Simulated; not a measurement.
## Stability checks on a candidate for CdO

The structure comes from a generated guess, relaxed at this level; another structure or a mixture of phases may lie lower.

These are results of DFT PBE, scalar-relativistic, plane waves, PAW, not measurements. Cutoff 420 eV, Γ-centred 12×12×6 mesh (6-atom cell), Gaussian smearing of 0.10 eV, no spin polarisation.

```cif
data_structure
_symmetry_space_group_name_H-M 'P-6m2'
_symmetry_Int_Tables_number 187
_cell_length_a 3.3173
_cell_length_b 3.3173
_cell_length_c 8.5805
_cell_angle_alpha 90.000
_cell_angle_beta 90.000
_cell_angle_gamma 120.000
_cell_volume 81.77
loop_
_atom_site_label
_atom_site_type_symbol
_atom_site_symmetry_multiplicity
_atom_site_Wyckoff_symbol
_atom_site_fract_x
_atom_site_fract_y
_atom_site_fract_z
_atom_site_occupancy
Cd1 Cd 2 i 0.66667 0.33333 0.83114 1
Cd2 Cd 1 d 0.33333 0.66667 0.50000 1
O1 O 2 g 0.00000 0.00000 0.66908 1
O2 O 1 c 0.33333 0.66667 0.00000 1
```

Energies over the elements count from the elements' standard structures at the same level (O₂ as a molecule), with no fitted energy shifts.

Question: These tests were run: energy against the elements; random kick, then relaxation without symmetry; phonons on a 3×3×1 q mesh; elastic tensor. What do they show?

Answer:

| test | result |
| --- | --- |
| energy against the elements | −0.95 eV/atom |
| random kick, then relaxation without symmetry | returns |
| phonons on a 3×3×1 q mesh | no imaginary mode on the mesh |
| elastic tensor | least eigenvalue 13 GPa |

It fails none of these tests outright. Other phases of the system weren't compared here, so this isn't yet thermodynamic stability. Undecided within the accuracy: elastic tensor.

The kick test ran on a coarse mesh. The run for the phonons used a 12×12×6 k mesh and Fermi–Dirac smearing of 0.15 eV. The run for the elastic tensor used a 12×12×6 k mesh and Fermi–Dirac smearing of 0.15 eV.

Wall time of the runs, where recorded: PBE single point (3 runs, 6 atoms), 1.8 to 4.9 s each; PBE cell relaxation (6 atoms), 14 s; PBE phonon run, 16 min; PBE elastic-constant run (6 atoms), 17 min. They ran on 4 threads of Arm Neoverse V1. Launch command: `dft run input.yaml --threads 4 --pin off --max-ram 8192MiB --backend cpu --events-out ev --progress --plain --runs-dir out`. Each time covers all that its run computed. The hosts were shared, and the program was a development build.
